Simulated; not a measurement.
# (11,0) C nanotube: bands under strain, part 2 of 3

Wanted: the relaxed geometry and the bands of the (11,0) C nanotube.

DFT PBE, plane waves, PAW; relaxation of a wire's period (the session's first sound run).

So far. Step 2 (Relaxing the period): The cell's length comes to 4.270 Å with spin left out.

## (3) Bands of the perfect wire

This step: DFT PBE, plane waves, PAW; bands of a perfect wire.

At the relaxed period the bands are computed along the axis; those that cross an energy going forward count the channels that a perfect wire would open there.

Contents of input.yaml:

```yaml
crystal:
  lattice:
    - [15.412, 0.0, 0.0]
    - [0.0, 15.324, 0.0]
    - [0.0, 0.0, 4.2699192634]
  atoms:
    - { symbol: C, position: [0.229234813, 0.579957976, 0.000342592] }
    - { symbol: C, position: [0.229234813, 0.420042024, 0.000342592] }
    - { symbol: C, position: [0.315206205, 0.714483226, 0.000341718] }
    - { symbol: C, position: [0.315206205, 0.285516774, 0.000341718] }
    - { symbol: C, position: [0.459840001, 0.780918486, 0.00034285] }
    - { symbol: C, position: [0.459840001, 0.219081514, 0.00034285] }
    - { symbol: C, position: [0.617225242, 0.758156589, 0.000342175] }
    - { symbol: C, position: [0.617225242, 0.241843411, 0.000342175] }
    - { symbol: C, position: [0.73739526, 0.653436493, 0.000343155] }
    - { symbol: C, position: [0.73739526, 0.346563507, 0.000343155] }
    - { symbol: C, position: [0.782196693, 0.5, 0.000341765] }
    - { symbol: C, position: [0.229234813, 0.579957976, 0.332990741] }
    - { symbol: C, position: [0.229234813, 0.420042024, 0.332990741] }
    - { symbol: C, position: [0.315206205, 0.714483226, 0.332991615] }
    - { symbol: C, position: [0.315206205, 0.285516774, 0.332991615] }
    - { symbol: C, position: [0.459840001, 0.780918486, 0.332990483] }
    - { symbol: C, position: [0.459840001, 0.219081514, 0.332990483] }
    - { symbol: C, position: [0.617225242, 0.758156589, 0.332991158] }
    - { symbol: C, position: [0.617225242, 0.241843411, 0.332991158] }
    - { symbol: C, position: [0.73739526, 0.653436493, 0.332990178] }
    - { symbol: C, position: [0.73739526, 0.346563507, 0.332990178] }
    - { symbol: C, position: [0.782196693, 0.5, 0.332991568] }
    - { symbol: C, position: [0.217803307, 0.5, 0.500341765] }
    - { symbol: C, position: [0.26260474, 0.653436493, 0.500343155] }
    - { symbol: C, position: [0.26260474, 0.346563507, 0.500343155] }
    - { symbol: C, position: [0.382774758, 0.758156589, 0.500342175] }
    - { symbol: C, position: [0.382774758, 0.241843411, 0.500342175] }
    - { symbol: C, position: [0.540159999, 0.780918486, 0.50034285] }
    - { symbol: C, position: [0.540159999, 0.219081514, 0.50034285] }
    - { symbol: C, position: [0.684793795, 0.714483226, 0.500341718] }
    - { symbol: C, position: [0.684793795, 0.285516774, 0.500341718] }
    - { symbol: C, position: [0.770765187, 0.579957976, 0.500342592] }
    - { symbol: C, position: [0.770765187, 0.420042024, 0.500342592] }
    - { symbol: C, position: [0.217803307, 0.5, 0.832991568] }
    - { symbol: C, position: [0.26260474, 0.653436493, 0.832990178] }
    - { symbol: C, position: [0.26260474, 0.346563507, 0.832990178] }
    - { symbol: C, position: [0.382774758, 0.758156589, 0.832991158] }
    - { symbol: C, position: [0.382774758, 0.241843411, 0.832991158] }
    - { symbol: C, position: [0.540159999, 0.780918486, 0.832990483] }
    - { symbol: C, position: [0.540159999, 0.219081514, 0.832990483] }
    - { symbol: C, position: [0.684793795, 0.714483226, 0.832991615] }
    - { symbol: C, position: [0.684793795, 0.285516774, 0.832991615] }
    - { symbol: C, position: [0.770765187, 0.579957976, 0.832990741] }
    - { symbol: C, position: [0.770765187, 0.420042024, 0.832990741] }
kpoints:
  mp_grid: { grid: [1, 1, 19] }
  band_path: { path: ["Γ", Z], npoints: 90 }
scf:
  occupations: { method: fermi_dirac, width: 0.05 }
hamiltonian:
  xc: pbe
output:
  dos: { e_range: [-5, 4] }
  write_potential: true
  write_density: true
  volumetric_format: npy
```

On the command line:

```sh
dft run input.yaml --threads 4 --pin off --max-ram 16384MiB --backend cpu --events-out ev --progress --plain --runs-dir out
```

Numbers of over 12 decimals in the logs are rounded to 6 here.

Output:

```text
[...]
Crystal: 44 atoms, lattice volume = 1008.442 Å³
Basis set: ecut = 420 eV, 19627 PW (Γ)
Bands: 132, of which v1, the nominal top of the filled ones, is band 88 counted from 1 (87 counted from 0)
Symmetry: 8 space group operations
[...]
k-points: 10 of 19
[...]
SCF iter   1: F=—  HF=-11036.847848 eV  |F-HF|=—  |Δ(HF+E_count)|=         —  Δρ=2.52e-3  dr2=9.92e-2  ethr=1.77e-3  ⟨swp⟩=12.7  Hψ=8795  notcnv=0  defer=206
[...]
SCF iter   8: F=-11036.860246 eV  HF=-11036.860246 eV  |F-HF|=3.34e-8  |Δ(HF+E_count)|=   2.17e-7  Δρ=1.35e-6  dr2=1.22e-8  ethr=5.68e-11  ⟨swp⟩=6.9  Hψ=4401  notcnv=0
SCF 1 converged in 8 iterations: F = -11036.860246 eV  dr2 = 1.22e-8
[...]
NSCF: frozen V_eff on 91 k-points
WARN: The output density's exchange-correlation potential varies sharply where the density is thin. Do not read a vacuum level from v_tot or v_xc, or from such a field of the output density. On a cell that repeats whose density bears no net charge and no dipole along the vacuum's axis use v_es (v_loc + v_h of the components); under efield.dipole_correction with no amplitude use v_es + v_field, which holds any externa [...]
SCF converged after 8 iterations
Free energy (F): -11036.860246 eV
[...]
Internal energy: -11036.860215 eV  (E = F + TS)
E sigma→0 (E₀):  -11036.860230 eV
Entropy (-TS):   -0.000031 eV (-0.001 meV/atom)
Fermi energy:    0.155687 eV
[...]
--- Band table (eV; the first three rows and the last of 10) ---
  k-point 0: bands = [... 84 lower, -0.6331, -0.6330, -0.2971, -0.2968, 0.6178, 0.6186, 0.6988, 0.7013, ... 40 higher]
  k-point 1: bands = [... 84 lower, -0.8069, -0.8067, -0.4191, -0.4187, 0.7282, 0.7290, 0.8734, 0.8760, ... 40 higher]
  k-point 2: bands = [... 84 lower, -1.1835, -1.1833, -0.6912, -0.6906, 0.9675, 0.9683, 1.2532, 1.2561, ... 40 higher]
  k-point 9: bands = [... 84 lower, -2.3497, -2.3492, -2.2015, -2.2008, 2.0154, 2.0220, 2.1788, 2.1853, ... 40 higher]
```

The job ended after 3.5 min (4 threads of Arm Neoverse V2, shared host; peak memory 6.5 GiB).

Numbers from this step:

- band gap: 0.9146 eV

Electronic bands along the path, in eV, zero at the Fermi level; v1 is the highest filled band, c1 the lowest empty one:

```csv
point,v4,v3,v2,v1,c1,c2,c3,c4
Γ,-0.79,-0.79,-0.45,-0.45,0.46,0.46,0.54,0.55
halfway,-1.94,-1.94,-1.79,-1.79,1.61,1.61,1.72,1.72
Z,-2.43,-2.43,-2.43,-2.43,1.94,1.94,1.94,1.94
```

The gap is 0.915 eV, with spin left out.

On this path the gap is direct, 0.91 eV, with the valence top at Γ and the conduction bottom at Γ.

## (4) At a strained period, period over the relaxed period 0.96, k-mesh 1×1×15

This step: DFT PBE, plane waves, PAW; relaxation at a fixed period.

The period is set to 0.96 times the relaxed one and the atoms relax within it: strain changes bond lengths and angles, which shifts the bands against each other. Against the first PBE run of this kind, the mesh along the wire has 15 points against 19.

The cell differs from the one that the last finished run ended in (c 4.270 → 4.099 Å).

input.yaml: that of step 3 with these lines changed.

```diff
@@ -4,3 +4,3 @@
     - [0.0, 15.324, 0.0]
-    - [0.0, 0.0, 4.2699192634]
+    - [0.0, 0.0, 4.0991224929]
   atoms:
@@ -51,3 +51,3 @@
 kpoints:
-  mp_grid: { grid: [1, 1, 19] }
+  mp_grid: { grid: [1, 1, 15] }
   band_path: { path: ["Γ", Z], npoints: 90 }
@@ -57,6 +57,6 @@
   xc: pbe
+relax:
+  max_steps: 40
+  f_tol: 0.02
 output:
-  dos: { e_range: [-5, 4] }
-  write_potential: true
-  write_density: true
-  volumetric_format: npy
+  stress: true
```

Output:

```text
Warning: output.stress: scf.convergence.dr2_threshold = 1e-7 eV (the SCF's general default) is looser than the 4.4e-9 eV advised for a printed stress (1e-10 eV for each atom of the cell: 44). What an SCF threshold leaves in a stress goes as its square root, and in the free energy as the threshold itself, and one threshold admits the most on a small cell: [figures from the program's tests cut] Every solve of this run  [...]
[...]
Crystal: 44 atoms, lattice volume = 968.104 Å³
Basis set: ecut = 420 eV, 18905 PW (Γ), exchange–correlation on 216×216×60 points (8 copies of the dense FFT grid, shifted against one another)
Bands: 132, of which v1, the nominal top of the filled ones, is band 88 counted from 1 (87 counted from 0)
Symmetry: 8 space group operations
[...]
k-points: 8 of 15
[...]
SCF iter   1: F=—  HF=-11034.571614 eV  |F-HF|=—  |Δ(HF+E_count)|=         —  Δρ=3.28e-3  dr2=1.65e-1  ethr=1.77e-3  ⟨swp⟩=12.1  Hψ=6973  notcnv=0  defer=181
[...]
SCF iter   6: F=-11034.574301 eV  HF=-11034.574304 eV  |F-HF|=2.57e-6  |Δ(HF+E_count)|=   5.74e-6  Δρ=7.13e-6  dr2=3.05e-6  ethr=5.68e-9  ⟨swp⟩=3.0  Hψ=3447  notcnv=0
SCF 1 converged in 6 iterations: F = -11034.574301 eV  dr2 = 3.05e-6
[...]
relax step   1: F+E_penalty+E_count = -11034.57430117 eV  Δ(F+E_penalty+E_count) = +0.000e0 eV  max|allowed force component| = 8.380e-1 eV/Å  Δτ_max = 0.0000 Å  (6 SCF iters, dr2 threshold 1.00e-5 eV, accepted)
[...]
SCF iter   6: F=-11034.747194 eV  HF=-11034.747208 eV  |F-HF|=1.31e-5  |Δ(HF+E_count)|=   1.35e-5  Δρ=1.77e-5  dr2=1.50e-5  ethr=2.49e-8  ⟨swp⟩=3.0  Hψ=2976  notcnv=0
SCF 2 converged in 6 iterations: F = -11034.747194 eV  dr2 = 1.50e-5
[...]
relax step   2: F+E_penalty+E_count = -11034.74719442 eV  Δ(F+E_penalty+E_count) = -1.729e-1 eV  max|allowed force component| = 3.943e-1 eV/Å  Δτ_max = 0.0270 Å  (6 SCF iters, dr2 threshold 4.39e-5 eV, accepted)
SCF iter   1: F=—  HF=-11034.792286 eV  |F-HF|=—  |Δ(HF+E_count)|=         —  Δρ=2.31e-3  dr2=4.17e-2  ethr=2.58e-4  ⟨swp⟩=3.1  Hψ=2173  notcnv=0  defer=276
[...]
SCF iter   5: F=-11034.780080 eV  HF=-11034.780080 eV  |F-HF|=5.22e-8  |Δ(HF+E_count)|=   9.23e-5  Δρ=2.41e-5  dr2=5.44e-6  ethr=5.52e-9  ⟨swp⟩=4.0  Hψ=3736  notcnv=0
SCF 3 converged in 5 iterations: F = -11034.780080 eV  dr2 = 5.44e-6
[...]
relax step   3: F+E_penalty+E_count = -11034.78008001 eV  Δ(F+E_penalty+E_count) = -3.289e-2 eV  max|allowed force component| = 2.535e-2 eV/Å  Δτ_max = 0.0100 Å  (5 SCF iters, dr2 threshold 9.72e-6 eV, accepted)
SCF iter   1: F=—  HF=-11034.780382 eV  |F-HF|=—  |Δ(HF+E_count)|=         —  Δρ=5.45e-4  dr2=2.47e-3  ethr=1.17e-5  ⟨swp⟩=3.0  Hψ=2114  notcnv=0  defer=276
[...]
SCF iter   6: F=-11034.780261 eV  HF=-11034.780261 eV  |F-HF|=4.35e-9  |Δ(HF+E_count)|=   7.30e-8  Δρ=7.69e-7  dr2=8.17e-9  ethr=5.68e-11  ⟨swp⟩=4.5  Hψ=3215  notcnv=0
SCF 4 converged in 6 iterations: F = -11034.780261 eV  dr2 = 8.17e-9
[...]
relax step   4: F+E_penalty+E_count = -11034.78026066 eV  Δ(F+E_penalty+E_count) = -1.806e-4 eV  max|allowed force component| = 6.645e-3 eV/Å  Δτ_max = 0.0024 Å  (6 SCF iters, accepted)
[...]
the band table was solved once a step of the walk had ended and its energy, with any forces and stress, was formed, with the checks that follow a solve (7304 applications of the Hamiltonian). They found nothing against the state; the energy, forces and stress were not computed again (output.eigenvalues in the input reference)
[...]
SCF converged after 6 iterations
Free energy (F): -11034.780261 eV
[...]
Internal energy: -11034.780230 eV  (E = F + TS)
E sigma→0 (E₀):  -11034.780245 eV
Entropy (-TS):   -0.000031 eV (-0.001 meV/atom)
Fermi energy:    0.342074 eV
[...]
--- Forces (eV/Å), atoms counted from 1 ---
  atom   1  C      0.00230692    -0.00093809    -0.00657270
  atom   2  C      0.00230692     0.00093809    -0.00657270
  atom   3  C      0.00107141    -0.00195155    -0.00571984
  atom   4  C      0.00107141     0.00195155    -0.00571984
  atom   5  C      0.00011170    -0.00192646    -0.00484387
  atom   6  C      0.00011170     0.00192646    -0.00484387
  atom   7  C     -0.00051228    -0.00200367    -0.00498992
  atom   8  C     -0.00051228     0.00200367    -0.00498992
  atom   9  C     -0.00173124    -0.00165319    -0.00603092
  atom  10  C     -0.00173124     0.00165319    -0.00603092
  atom  11  C     -0.00252340     0.00000000    -0.00664531
  atom  12  C      0.00230692    -0.00093809     0.00657270
  atom  13  C      0.00230692     0.00093809     0.00657270
  atom  14  C      0.00107141    -0.00195155     0.00571984
  atom  15  C      0.00107141     0.00195155     0.00571984
  atom  16  C      0.00011170    -0.00192646     0.00484387
  atom  17  C      0.00011170     0.00192646     0.00484387
  atom  18  C     -0.00051228    -0.00200367     0.00498992
  atom  19  C     -0.00051228     0.00200367     0.00498992
  atom  20  C     -0.00173124    -0.00165319     0.00603092
  atom  21  C     -0.00173124     0.00165319     0.00603092
  atom  22  C     -0.00252340     0.00000000     0.00664531
  atom  23  C      0.00252340    -0.00000000    -0.00664531
  atom  24  C      0.00173124    -0.00165319    -0.00603092
  atom  25  C      0.00173124     0.00165319    -0.00603092
  atom  26  C      0.00051228    -0.00200367    -0.00498992
  atom  27  C      0.00051228     0.00200367    -0.00498992
  atom  28  C     -0.00011170    -0.00192646    -0.00484387
  atom  29  C     -0.00011170     0.00192646    -0.00484387
  atom  30  C     -0.00107141    -0.00195155    -0.00571984
  atom  31  C     -0.00107141     0.00195155    -0.00571984
  atom  32  C     -0.00230692    -0.00093809    -0.00657270
  atom  33  C     -0.00230692     0.00093809    -0.00657270
  atom  34  C      0.00252340    -0.00000000     0.00664531
  atom  35  C      0.00173124    -0.00165319     0.00603092
  atom  36  C      0.00173124     0.00165319     0.00603092
  atom  37  C      0.00051228    -0.00200367     0.00498992
  atom  38  C      0.00051228     0.00200367     0.00498992
  atom  39  C     -0.00011170    -0.00192646     0.00484387
  atom  40  C     -0.00011170     0.00192646     0.00484387
  atom  41  C     -0.00107141    -0.00195155     0.00571984
  atom  42  C     -0.00107141     0.00195155     0.00571984
  atom  43  C     -0.00230692    -0.00093809     0.00657270
  atom  44  C     -0.00230692     0.00093809     0.00657270
  max |Σ_I F_I| component: 1.04e-17 eV/Å
--- Stress (GPa, compression-positive) ---
       -0.037294       0.000000       0.000000
        0.000000      -0.038857       0.000000
        0.000000       0.000000      16.978630
  P = ⅓ Tr σ = 5.6342 GPa (56.342 kbar)
--- Band table (eV; the first three rows and the last of 8) ---
  k-point 0: bands = [... 84 lower, -0.3069, -0.3065, -0.1131, -0.1129, 0.7946, 0.7978, 1.1043, 1.1278, ... 40 higher]
  k-point 1: bands = [... 84 lower, -0.4687, -0.4682, -0.4366, -0.4361, 1.1425, 1.1456, 1.2285, 1.2295, ... 40 higher]
  k-point 2: bands = [... 84 lower, -1.0710, -1.0706, -0.7547, -0.7541, 1.4674, 1.4683, 1.7243, 1.7281, ... 40 higher]
  k-point 7: bands = [... 84 lower, -2.3658, -2.3654, -2.1683, -2.1676, 2.2203, 2.2278, 2.4351, 2.4421, ... 40 higher]
--- Relaxed structure (4 steps of the walk, 4 accepted, 0 SCFs on fresh bases) ---
  F+E_penalty+E_count = -11034.78026066 eV   max|allowed force component| = 6.645e-3 eV/Å
  atoms:
    - { symbol: C, position: [0.226893, 0.580641, -0.00143844] }
    - { symbol: C, position: [0.226893, 0.419359, -0.00143844] }
    - { symbol: C, position: [0.313623, 0.716298, -0.00144042] }
    - { symbol: C, position: [0.313623, 0.283702, -0.00144042] }
    - { symbol: C, position: [0.459498, 0.783280, -0.00144111] }
    - { symbol: C, position: [0.459498, 0.216720, -0.00144111] }
    - { symbol: C, position: [0.618225, 0.760332, -0.00144155] }
    - { symbol: C, position: [0.618225, 0.239668, -0.00144155] }
    - { symbol: C, position: [0.739440, 0.654742, -0.00143865] }
    - { symbol: C, position: [0.739440, 0.345258, -0.00143865] }
    - { symbol: C, position: [0.784641, 0.5, -0.00143874] }
    - { symbol: C, position: [0.226893, 0.580641, 0.334772] }
    - { symbol: C, position: [0.226893, 0.419359, 0.334772] }
    - { symbol: C, position: [0.313623, 0.716298, 0.334774] }
    - { symbol: C, position: [0.313623, 0.283702, 0.334774] }
    - { symbol: C, position: [0.459498, 0.783280, 0.334774] }
    - { symbol: C, position: [0.459498, 0.216720, 0.334774] }
    - { symbol: C, position: [0.618225, 0.760332, 0.334775] }
    - { symbol: C, position: [0.618225, 0.239668, 0.334775] }
    - { symbol: C, position: [0.739440, 0.654742, 0.334772] }
    - { symbol: C, position: [0.739440, 0.345258, 0.334772] }
    - { symbol: C, position: [0.784641, 0.5, 0.334772] }
    - { symbol: C, position: [0.215359, 0.5, 0.498561] }
    - { symbol: C, position: [0.260560, 0.654742, 0.498561] }
    - { symbol: C, position: [0.260560, 0.345258, 0.498561] }
    - { symbol: C, position: [0.381775, 0.760332, 0.498558] }
    - { symbol: C, position: [0.381775, 0.239668, 0.498558] }
    - { symbol: C, position: [0.540502, 0.783280, 0.498559] }
    - { symbol: C, position: [0.540502, 0.216720, 0.498559] }
    - { symbol: C, position: [0.686377, 0.716298, 0.498560] }
    - { symbol: C, position: [0.686377, 0.283702, 0.498560] }
    - { symbol: C, position: [0.773107, 0.580641, 0.498562] }
    - { symbol: C, position: [0.773107, 0.419359, 0.498562] }
    - { symbol: C, position: [0.215359, 0.5, 0.834772] }
    - { symbol: C, position: [0.260560, 0.654742, 0.834772] }
    - { symbol: C, position: [0.260560, 0.345258, 0.834772] }
    - { symbol: C, position: [0.381775, 0.760332, 0.834775] }
    - { symbol: C, position: [0.381775, 0.239668, 0.834775] }
    - { symbol: C, position: [0.540502, 0.783280, 0.834774] }
    - { symbol: C, position: [0.540502, 0.216720, 0.834774] }
    - { symbol: C, position: [0.686377, 0.716298, 0.834774] }
    - { symbol: C, position: [0.686377, 0.283702, 0.834774] }
    - { symbol: C, position: [0.773107, 0.580641, 0.834772] }
    - { symbol: C, position: [0.773107, 0.419359, 0.834772] }
```

Elapsed: 3.9 min, on 4 threads; peak memory 6.3 GiB; 15 min of CPU time.

The steps of the relaxation:

```csv
step,energy less that of the first step (eV),largest force component (eV/Å)
1,0.0000,0.8380
2,-0.1729,0.3943
3,-0.2058,0.0254
4,-0.2060,0.0066
```

The run keeps the 8 symmetry operations that it works with, so distortions that break them were not tested.

The atoms that moved most (Å):

```csv
atom,dx,dy,dz,length
C22,0.038,0.000,0.007,0.038
C11,0.038,0.000,-0.007,0.038
C34,-0.038,0.000,0.007,0.038
C23,-0.038,0.000,-0.007,0.038
C43,0.036,0.010,0.007,0.038
C32,0.036,0.010,-0.007,0.038
C1,-0.036,0.010,-0.007,0.038
C12,-0.036,0.010,0.007,0.038
```

This step gave:

| Quantity | Value |
| --- | --- |
| band gap | 0.9075 eV |

Electronic bands along the path, in eV, zero at the Fermi level; v1 is the highest filled band, c1 the lowest empty one:

```csv
point,v4,v3,v2,v1,c1,c2,c3,c4
Γ,-0.65,-0.65,-0.46,-0.46,0.45,0.46,0.76,0.79
halfway,-2.15,-2.15,-1.84,-1.84,1.67,1.68,1.87,1.88
Z,-2.61,-2.61,-2.61,-2.61,1.97,1.97,1.98,1.98
```

The gap is 0.908 eV, against 0.915 eV under PBE at the relaxed period.

## (5) Strain along the wire, period over the relaxed period 0.98, k-mesh 1×1×15

The period is set to 0.98 times the relaxed one and the atoms relax within it: strain changes bond lengths and angles, which shifts the bands against each other. Against the first PBE run of this kind, the mesh along the wire has 15 points against 19.

The cell differs from the one that the last finished run ended in (c 4.099 → 4.185 Å).

input.yaml: that of step 4 with these lines changed.

```diff
@@ -4,3 +4,3 @@
     - [0.0, 15.324, 0.0]
-    - [0.0, 0.0, 4.0991224929]
+    - [0.0, 0.0, 4.1845208781]
   atoms:
```

Output:

```text
[...]
Crystal: 44 atoms, lattice volume = 988.273 Å³
Basis set: ecut = 420 eV, 19189 PW (Γ), exchange–correlation on 216×216×60 points (8 copies of the dense FFT grid, shifted against one another)
Bands: 132, of which v1, the nominal top of the filled ones, is band 88 counted from 1 (87 counted from 0)
Symmetry: 8 space group operations
[...]
- { symbol: C, position: [0.459683, 0.217971, -0.000443765] }
    - { symbol: C, position: [0.617683, 0.759176, -0.000444096] }
    - { symbol: C, position: [0.617683, 0.240824, -0.000444096] }
[...]
- { symbol: C, position: [0.685513, 0.715328, 0.833778] }
    - { symbol: C, position: [0.685513, 0.284672, 0.833778] }
    - { symbol: C, position: [0.771817, 0.580272, 0.833777] }
    - { symbol: C, position: [0.771817, 0.419728, 0.833777] }
[key lines of the parts left out:]
SCF converged after 4 iterations
Free energy (F): -11036.354984 eV
Fermi energy:    0.226855 eV
P = ⅓ Tr σ = 2.7157 GPa (27.157 kbar)
```

Run time: 4.1 min. Hardware: 4 threads; peak memory 6.4 GiB.

Step by step:

```csv
step,energy less that of the first step (eV),largest force component (eV/Å)
1,0.0000,0.3393
2,-0.0347,0.1612
3,-0.0407,0.0012
4,-0.0407,0.0011
```

The run keeps the 8 symmetry operations that it works with, so distortions that break them were not tested.

The atoms that moved most (Å):

```csv
atom,dx,dy,dz,length
C39,0.002,0.017,0.003,0.018
C28,0.002,0.017,-0.003,0.018
C5,-0.002,0.017,-0.003,0.018
C16,-0.002,0.017,0.003,0.018
C40,0.002,-0.017,0.003,0.018
C29,0.002,-0.017,-0.003,0.018
C6,-0.002,-0.017,-0.003,0.018
C17,-0.002,-0.017,0.003,0.018
```

The gap is 1.05 eV, against 0.915 eV under PBE at the relaxed period.

[end of part 2 of 3]

[Logs are printed without paths, hosts, clocks, repeated set-up lines and the standing remarks that a program may print on its own settings, such as how far it seeks lower states.]

[Hosts, paths, dates, database ids (printed as entryN), source tags and the programs' standing remarks are cut or masked in the printed files.]
